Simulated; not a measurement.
This is a single-point calculation with a plane-wave code on rutile ZrO2; the level of theory is PBE. The cell was relaxed with r2SCAN and then strained (isotropic -1.0 % on every length), with the atoms relaxed again with r2SCAN; k points keep the names of the unstrained zone.

```yaml
crystal:
  lattice:
    - [4.8190970078, 0.0, 0.0]
    - [0.0, 4.8190970078, 0.0]
    - [0.0, 0.0, 3.224622736]
  atoms:
    - { symbol: Zr, position: [0.0, 0.0, 0.0] }
    - { symbol: Zr, position: [0.5, 0.5, 0.5] }
    - { symbol: O, position: [0.3051665503, 0.3051665503, 0.0] }
    - { symbol: O, position: [0.1948334497, 0.8051665503, 0.5] }
    - { symbol: O, position: [0.8051665503, 0.1948334497, 0.5] }
    - { symbol: O, position: [0.6948334497, 0.6948334497, 0.0] }
kpoints:
  mp_grid: { grid: [6, 6, 8] }
  band_path:
    path:
      - [0.0, 0.0, 0.0]
      - [0.0, 0.5, 0.0]
      - [0.5, 0.5, 0.0]
      - [0.0, 0.0, 0.5]
      - [0.0, 0.5, 0.5]
      - [0.5, 0.5, 0.5]
    npoints: 1
hamiltonian:
  xc: pbe
scf:
  occupations: { method: fermi_dirac, width: 0.02 }
  n_extra_bands: 5
output:
  forces: true
  stress: true
  eigenvalues: true
```

In the abridged output below, numbers in square brackets stand for lines, or ends of lines, that were taken out.
```
scf.n_extra_bands = 5 over 24 filled bands (N_el = 48.0): the run solves 29 bands
Functional definition: PBE
Crystal: 6 atoms, lattice volume = 74.888 Å³
Basis set: ecut = 420 eV, 1463 PW (Γ)
Symmetry: 16 space group operations
Space group: P42/mnm (ITA 136)
k-points: 50 of 288
SCF converged after 6 iterations
Free energy (F): -10647.699285 eV
[1]
--- Per-component energies (eV) ---
  E_band       = -231.909755
  E_kinetic    = 1378.070243
  E_local      = -2731.356338
  E_nonlocal   = 342.423824
  E_hartree    = 922.337712
  E_xc         = -623.805250
  E_vxc        = -765.283224
  E_paw        = -6538.182635
  E_vpaw       = -300.451342
  E_ewald      = -3397.196887
--- Forces (eV/Å), atoms counted from 1 ---
  atom   1  Zr      0.00000      0.00000      0.00000
  atom   2  Zr      0.00000      0.00000      0.00000
  atom   3  O     -0.01549    -0.01549      0.00000
  atom   4  O       0.01549    -0.01549      0.00000
  atom   5  O     -0.01549      0.01549      0.00000
  atom   6  O       0.01549      0.01549      0.00000
--- Stress (GPa, compression-positive) ---
[2]
--- Band table (eV; the first three rows and the last of 50) ---
[3]
```

The rows of the band table are 0: (0, 0, 0) = Γ, 1: (0, 0, 1/8), 2: (0, 0, 1/4), 49: (-1/2, -1/2, -1/2) = A.

Q: Fill in the blanks. They hold the stress, the Fermi energy and the band table.

A:
```
[1]
Fermi energy:    11.281737 eV
[2]
        9.506502       0.000000       0.000000
        0.000000       9.506502       0.000000
        0.000000       0.000000      10.994791
  P = ⅓ Tr σ = 10.0026 GPa (100.026 kbar)
[3]
  k-point 0: bands = […, 7.7791, 7.9731, 8.6884, 8.9037, 8.9037, 9.4375, 13.1593, 13.3356, 13.9911, 14.2850, …]
  k-point 1: bands = […, 7.9337, 7.9337, 8.2264, 8.7336, 8.7336, 9.3242, 13.5202, 13.5524, 13.8964, 14.3048, …]
  k-point 2: bands = […, 7.3660, 8.0805, 8.0805, 8.4612, 8.4612, 8.9246, 13.7933, 13.8900, 14.3058, 14.4849, …]
  k-point 49: bands = […, 7.5190, 7.5190, 8.3112, 8.3112, 8.9716, 8.9716, 13.9849, 13.9849, 14.7875, 14.7875, …]
```
Only the leading digits can be foreseen; the rest is this run's record.

Command: `dft run input.yaml --threads 2 --pin off --max-ram 29491MiB --backend cpu --events-out ev --progress --plain --runs-dir out`. Wall time 2.7 s on 2 threads of AMD EPYC 7R13 Processor (Zen 3) (shared host), load about 0.8 per core; peak host memory 0.53 GiB.

Simulation only: spin-unpolarised, and no claim that this is the phase found in nature.

Spin-orbit coupling is left out.
